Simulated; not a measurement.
# LaTe (rocksalt): a single-point run

Wanted: a converged single-point run for LaTe (rocksalt), and a check of what comes out. The structure is shown as the input types it.

Method: Kohn-Sham DFT, with the functional, basis and potentials that each input names (as first typed).

2 further runs of the same task are left out: 1 for a known fault of the program, 1 set aside as unsound or not needed. Runs told in other sessions of the task aren't counted.

### Step 1. Starting point

It takes space group Fm-3m (No. 225, cubic). The conventional cell has a = 6.487 Å, b = 6.487 Å, c = 6.487 Å, α = 90.00°, β = 90.00°, γ = 90.00°. Around La (site symmetry m-3m) lie 6 Te at 3.24 Å. Te (site symmetry m-3m) has 6 La at 3.24 Å in its first shell of neighbours.

Structure file:

```cif
data_structure
_symmetry_space_group_name_H-M 'P 1'
_symmetry_Int_Tables_number 1
_cell_length_a 4.5870
_cell_length_b 4.5870
_cell_length_c 4.5870
_cell_angle_alpha 60.000
_cell_angle_beta 60.000
_cell_angle_gamma 60.000
_cell_volume 68.25
loop_
_atom_site_label
_atom_site_type_symbol
_atom_site_fract_x
_atom_site_fract_y
_atom_site_fract_z
_atom_site_occupancy
La1 La 0.50000 0.50000 0.50000 1
Te1 Te 0.00000 0.00000 0.00000 1
```

### Step 2. The run

input.yaml

```yaml
crystal:
  lattice:
    - [0.0, 3.2435118242, 3.2435118242]
    - [3.2435118242, 0.0, 3.2435118242]
    - [3.2435118242, 3.2435118242, 0.0]
  atoms:
    - { symbol: La, position: [0.5, 0.5, 0.5] }
    - { symbol: Te, position: [0.0, 0.0, 0.0] }
basis:
  ecutwfc: 420
  ecutrho_ratio: 4
kpoints:
  mp_grid: { grid: [10, 10, 10] }
hamiltonian:
  xc: pbe
  hubbard: { sites: [{ species: La, l: f, u_eff: 20.0 }] }
scf:
  occupations: { method: gaussian, width: 0.05 }
  max_iter: 50
output:
  forces: true
  stress: true
magnetization:
  noncollinear: true
  spin_orbit: true
```

Launch:

```bash
dft run input.yaml --threads 4 --pin off --max-ram 7168MiB --backend cpu --events-out ev --progress --plain --runs-dir out
```

Q: Will this input give a usable result? If not, why, and what should change?

The run converged and reported no error, with warnings (filled band counts differ across k points). Convergence says nothing about whether the input makes sense.

Look at the input: hamiltonian.hubbard.sites is [{species: La, l: f, u_eff: 20.0}]. The U is far outside the few eV that correlated shells need; it reshapes the shell's occupations.

To check: delete hamiltonian.hubbard.sites.

Run time: one of the runs behind this, the PBE single point with spin-orbit coupling (2 atoms in its input), took 7.7 s on 4 threads of Arm Neoverse V2, with a peak memory of 0.73 GiB. The host was shared, so the time is rough. The program was a development build.
